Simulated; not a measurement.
Runs of the program on AlCl. The structure is cubic, space group Fm-3m (No. 225). Conventional cell: a = 5.697 Å, b = 5.697 Å, c = 5.697 Å, α = 90.00°, β = 90.00°, γ = 90.00°. Al (site symmetry m-3m) has 6 Cl at 2.85 Å as nearest neighbours. Around Cl (site symmetry m-3m) lie 6 Al at 2.85 Å. The cell was built by a generator and needn't be a form met in nature.

| task | level | screening (1/Å) | share of exact exchange | points for each segment of the path | gap on the mesh (eV) | pressure (GPa) |
| --- | --- | --- | --- | --- | --- | --- |
| single point | HSE06 form with a typed share of exact exchange | 0.2 | 0.3 | - | - | (c) |
| single point | HSE06 form with a typed share of exact exchange | 0.2 | 0.2 | - | (b) | 4.6 |
| single point | HSE06 form with a typed share of exact exchange | 0.2 | 0.5 | - | 0.55 | (a) |
| single point | HSE06 form with a typed share of exact exchange | 0.2 | 0.15 | - | 0.35 | 4.5 |
| single point | HSE06 form with a typed share of exact exchange | 0.2 | 0.05 | - | 0.47 | 4.5 |
| band structure | PBE0 | - | - | 4 | 0.62 | 4.5 |
| single point | HSE06 form with a typed share of exact exchange | 0.2 | 0.4 | - | 0.29 | 7.6 |
| single point | HSE06 form with a typed share of exact exchange | 0.2 | 0.25 | - | - | 4.8 |

Alike in all rows: potentials or basis built-in PAW; no spin polarisation; cell as given; k mesh 4 × 4 × 4; cutoff (eV) 420; smearing fermi-dirac 0.05 eV; the mesh is coarse, so values aren't converged.

Q: Fill in the values left out.

A: (a) 7.8; (b) 0.28; (c) 5.4.

Caveats: all runs use coarse meshes; the PAW data sets come from PBE, with cores solved anew for the run's functional, which leaves a small shift of forces and pressure; the thresholds are loose for stress; the k mesh misses the band edges, so the gap on the mesh is wider than the one along the path (some runs).

Run times: 8 timed runs behind this (inputs of 2 atoms) took 2.2 to 18 s of wall time each (median 2.4 s), on 2 threads of AMD EPYC 9R45 (Zen 5). Of these: PBE0 band structure, 18 s. Launch command: `dft run input.yaml --threads 2 --pin off --max-ram 5632MiB --backend cpu --events-out ev --progress --plain --runs-dir out`. The hosts were shared, and the program was a development build.
